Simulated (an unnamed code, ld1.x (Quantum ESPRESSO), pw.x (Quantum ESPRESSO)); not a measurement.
**Sb (Z = 51): does the TM potential hold in the solid?**

ld1.x (Quantum ESPRESSO) 7.5 input, shortened:

```
&input
   title='Sb', zed=51., rel=1, dft='PBE', iswitch=3,
   config='[Kr] 4d10 5s2 5p3'
 /
 &inputp
   pseudotype=2, tm=.true., lloc=0,
   nlcc=.true., new_core_ps=.true., rcore=1.35
 /
3
5P  2  1   3.00   0.00  2.00  2.00  0.0
4D  3  2  10.00   0.00  1.65  1.65  0.0
5S  1  0   2.00   0.00  1.80  1.80  0.0
 &test
   configts(1)='4d10 5s2 5p3'
 /
```

Atomic tests: cutoffs needed: 90 Ry and 140 Ry (the cutoffs (Ry, on a coarse ladder) from which the occupation-weighted sum of valence levels, in a spherical-Bessel basis at the reference potential, stays within 10 and 1 mRy of its value at 400 Ry); ghost test: no extra level below or beside the all-electron valence levels (p, d, s, f tested) (spherical-Bessel basis up to 400 Ry, 20 bohr box); largest excitation error: -400 meV (all-electron minus pseudo) for 4d9 5s2 5p4, out of 7 test configurations.

Crystal test: diamond Sb in pw.x 7.5, no spin, 8³ k-points, Fermi–Dirac smearing 0.01 Ry, cutoffs 170/680 Ry. The reference is all-electron LAPW (unnamed code) with the same functional, mesh and smearing; V0 and B0 come from Birch–Murnaghan fits to the pressures at five volumes. Errors are pseudo minus all-electron; Δ is the rms difference of the E(V) curves that follow from these fits, minima aligned, over ±6 % about the mean V0. Mesh and smearing are coarse, so the numbers serve the comparison and aren't converged zero-temperature values; the lattice is a test structure that the element need not adopt.

All-electron: a0 = 6.995 Å (V0 = 42.78 Å³/atom), B0 = 31.2 GPa.

Question: How far does the potential miss the all-electron equation of state?

Answer: mean pressure error (GPa): +0.66; a0 (Å): 7.041; a0 error (%): +0.66; B0 error (%): +0.6; Δ (meV/atom): 5.9. This is a poor potential for the solid.

| V (Å³/atom) | P all-electron (GPa) | P pseudo (GPa) |
| --- | --- | --- |
| 40.654 | 1.77 | 2.58 |
| 41.724 | 0.82 | 1.55 |
| 42.794 | -0.01 | 0.64 |
| 43.864 | -0.74 | -0.16 |
| 44.934 | -1.39 | -0.86 |

Question: At the middle volume, how do free energy and pressure move when the wave cutoff is lowered (ecutrho kept at four times it)?

Answer:

```tsv
cutoff (Ry)	shift of F (meV/atom)	shift of P (GPa)
76	+275.0	-9.89
102	+41.0	-0.07
136	+10.0	-0.17
```

The run at the middle volume (29 k-points, 7 iterations) took about 3.5 min on one core of a shared host (Neoverse-V1, 32 threads, 247 GiB, load 18).
